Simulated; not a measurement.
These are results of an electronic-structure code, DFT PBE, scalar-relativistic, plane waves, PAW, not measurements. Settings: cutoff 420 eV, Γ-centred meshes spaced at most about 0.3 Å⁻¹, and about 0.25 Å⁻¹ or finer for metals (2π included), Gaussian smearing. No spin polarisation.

Each guess is relaxed in cell and atoms at zero pressure, on a coarse mesh first where it starts far from rest and then on a converged one. The steps can't lower the symmetry of the start, but it can rise. Energies are static (0 K, no zero-point motion).

Two unrelaxed guesses for Li3LaTe:

A.

```cif
data_structure
_symmetry_space_group_name_H-M 'P4/mmm'
_symmetry_Int_Tables_number 123
_cell_length_a 4.1624
_cell_length_b 4.1624
_cell_length_c 6.1330
_cell_angle_alpha 90.000
_cell_angle_beta 90.000
_cell_angle_gamma 90.000
_cell_volume 106.26
loop_
_atom_site_label
_atom_site_type_symbol
_atom_site_symmetry_multiplicity
_atom_site_Wyckoff_symbol
_atom_site_fract_x
_atom_site_fract_y
_atom_site_fract_z
_atom_site_occupancy
Li1 Li 2 h 0.50000 0.50000 0.18163 1
Li2 Li 1 b 0.00000 0.00000 0.50000 1
La1 La 1 a 0.00000 0.00000 0.00000 1
Te1 Te 1 d 0.50000 0.50000 0.50000 1
```

B.

```cif
data_structure
_symmetry_space_group_name_H-M 'I4mm'
_symmetry_Int_Tables_number 107
_cell_length_a 4.3911
_cell_length_b 4.3911
_cell_length_c 10.2350
_cell_angle_alpha 90.000
_cell_angle_beta 90.000
_cell_angle_gamma 90.000
_cell_volume 197.35
loop_
_atom_site_label
_atom_site_type_symbol
_atom_site_symmetry_multiplicity
_atom_site_Wyckoff_symbol
_atom_site_fract_x
_atom_site_fract_y
_atom_site_fract_z
_atom_site_occupancy
Li1 Li 2 a 0.00000 0.00000 0.41415 1
Li2 Li 4 b 0.50000 0.00000 0.26352 1
La1 La 2 a 0.50000 0.50000 0.49910 1
Te1 Te 2 a 0.50000 0.50000 0.15371 1
```

Question: Where do they end, and which end is lower?

Answer: B ends lower, by 0.37 eV/atom. A: P4/mmm at 21.3 Å³/atom → P4/mmm at 31.0 Å³/atom; B: I4mm at 19.7 Å³/atom → I4mm at 24.5 Å³/atom. Counting La or Li atoms around Te (for each partner element, those within 1.25 times its shortest distance or 1.15 times the sum of covalent radii, where it is the nearest in units of that sum or under 1.3), the end of A has Te 6 and the end of B has Te 9. End of A. Conventional cell: a = 3.825 Å, c = 10.594 Å. Li on a site of symmetry 4mm is surrounded by 1 Te at 2.65 Å, 4 La at 3.78 Å and 8 Li at 3.79–3.83 Å; La is surrounded by 8 Li at 3.78 Å and 4 La at 3.83 Å; around Te lie 6 Li at 2.65–2.70 Å; 1 more site not described. End of B. Conventional cell: a = 4.367 Å, c = 12.830 Å. Around Li on a site of symmetry 4mm lie 1 Te at 2.72 Å, 4 Li at 2.85 Å and 4 La at 3.46 Å; around La lie 4 Te at 3.30 Å, 4 Li at 3.46 Å, 4 Li at 3.73 Å, 4 Li at 4.03 Å and 4 La at 4.37 Å; Te has 5 Li at 2.72–2.87 Å and 4 La at 3.30 Å; 1 more site not described.

Ends held by symmetry can be saddle points. Spin–orbit coupling, which can matter for Te, is left out.
